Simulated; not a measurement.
# PdCl2: the cost of one run

Method: DFT PBE, plane waves, PAW, scalar-relativistic, no spin polarisation.

### Step 1. The system as given

The cell holds 6 atoms (Cl4Pd2): a = 6.761 Å, b = 6.083 Å, c = 3.554 Å, α = 90.00°, β = 90.00°, γ = 90.00°.

Structure file:

```cif
data_structure
_symmetry_space_group_name_H-M 'P 1'
_symmetry_Int_Tables_number 1
_cell_length_a 6.7615
_cell_length_b 6.0834
_cell_length_c 3.5538
_cell_angle_alpha 90.000
_cell_angle_beta 90.000
_cell_angle_gamma 90.000
_cell_volume 146.18
loop_
_atom_site_label
_atom_site_type_symbol
_atom_site_fract_x
_atom_site_fract_y
_atom_site_fract_z
_atom_site_occupancy
Pd1 Pd 0.00000 0.00000 0.00000 1
Pd2 Pd 0.50000 0.50000 0.50000 1
Cl1 Cl 0.35900 0.27000 0.00000 1
Cl2 Cl 0.64100 0.73000 0.00000 1
Cl3 Cl 0.85900 0.23000 0.50000 1
Cl4 Cl 0.14100 0.77000 0.50000 1
```

### Step 2. Molecular dynamics

The input, input.yaml:

```yaml
crystal:
  lattice:
    - [6.761485, 0.0, 0.0]
    - [0.0, 6.083397, 0.0]
    - [0.0, 0.0, 3.553839]
  atoms:
    - { symbol: Pd, position: [0.0, 0.0, 0.0] }
    - { symbol: Pd, position: [0.5, 0.5, 0.5] }
    - { symbol: Cl, position: [0.359, 0.27, 0.0] }
    - { symbol: Cl, position: [0.641, 0.73, 0.0] }
    - { symbol: Cl, position: [0.859, 0.23, 0.5] }
    - { symbol: Cl, position: [0.141, 0.77, 0.5] }
kpoints:
  mp_grid: { grid: [2, 3, 4] }
magnetization:
  spin_polarized: false
scf:
  occupations: { method: fermi_dirac, width: 0.1 }
hamiltonian:
  pseudopotentials: { kind: paw }
  xc: pbe
basis:
  ecutwfc: 420
md:
  timestep: 1.0
  n_steps: 20
  ensemble: nvt_nose_hoover
  temperature: 100.0
  initial_velocities: maxwell_boltzmann
  seed: 10260
```

Command:

```sh
> dft run input.yaml --threads 2 --pin off --max-ram 2560MiB --backend cpu --events-out ev --progress --plain --runs-dir out
```

What time and memory should one allow on 2 threads of Arm Neoverse N1, shared host?

About 78 s, with a peak of 0.47 GiB.
